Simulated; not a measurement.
The calculation used an electronic-structure code, DFT PBE, scalar-relativistic, plane waves, PAW. All cells share a 420 eV cutoff and Γ-centred k meshes spaced about 0.3 Å⁻¹ or finer (0.25 for metals, 2π included). No spin polarisation.

All energies are static (0 K, no zero-point motion).

Two relaxed structures of Ta4Ge:

A.

Space group I4/mmm (No. 139). a = 3.405 Å, b = 3.405 Å, c = 15.146 Å, α = 90.00°, β = 90.00°, γ = 90.00°
```
atom  site  symmetry       x       y       z
  Ta    4e       4mm  0.0000  0.0000  0.1964
  Ta    4e       4mm  0.0000  0.0000  0.4060
  Ge    2a     4/mmm  0.0000  0.0000  0.0000
```

B.

Space group R-3m:H (No. 166). a = 4.677 Å, b = 4.677 Å, c = 14.066 Å, α = 90.00°, β = 90.00°, γ = 120.00°
```
atom  site  symmetry       x       y       z
  Ta    6c        3m  0.6667  0.3333  0.7356
  Ta    6c        3m  0.0000  0.0000  0.7989
  Ge    3a       -3m  0.0000  0.0000  0.0000
```

**Question.** Which placement of the atoms is lower in energy, and by how much?

**Answer.** A is lower, by 176 meV/atom. The two share one framework of sites and differ in which element sits where. A has space group I4/mmm (No. 139), 17.6 Å³/atom and no gap on its mesh; B has Ta and Ge ordered on bcc sites, space group R-3m (No. 166), 17.8 Å³/atom and no gap. Counting Ta atoms around Ge (those within 1.25 times the shortest such distance or 1.15 times the sum of covalent radii; a plus sign parts nearer from farther groups), A has Ge 10 and B has Ge 8+6. In A, around Ta on its first site lie 8 Ta at 2.86–2.90 Å, 1 Ge at 2.98 Å, 1 Ta at 3.17 Å and 4 Ta at 3.40 Å; Ta on its second site is surrounded by 4 Ge at 2.80 Å, 5 Ta at 2.85–2.86 Å, 1 Ta at 3.17 Å and 4 Ta at 3.40 Å; Ge is surrounded by 8 Ta at 2.80 Å, 2 Ta at 2.98 Å and 4 Ge at 3.40 Å. In B, Ta on its first site is surrounded by 5 Ta at 2.75–2.84 Å, 3 Ge at 2.87 Å and 6 Ta at 3.28–3.32 Å; Ta on its second site has 1 Ge at 2.83 Å, 7 Ta at 2.83–2.87 Å, 3 Ta at 3.28 Å and 3 Ge at 3.28 Å; Ge has 8 Ta at 2.83–2.87 Å and 6 Ta at 3.28 Å. Both come from trial cells of a structure search.

These runs have no spin–orbit coupling, which can matter for Ta. Cells relaxed within their symmetry can be saddle points.

Wall time of the runs, where recorded: PBE cell relaxation (2 runs, 5 atoms), 3.6 to 6.8 min each on one thread; PBE phonon run, 19 min on 3 threads. They ran on AMD EPYC 7R43 (Zen 3). Launch command of the longest: `dft run input.yaml --threads 3 --pin off --max-ram 7680MiB --backend cpu --events-out ev --progress --plain --runs-dir out`. This isn't a like-for-like benchmark. The hosts were shared with other jobs. The program was a development build.
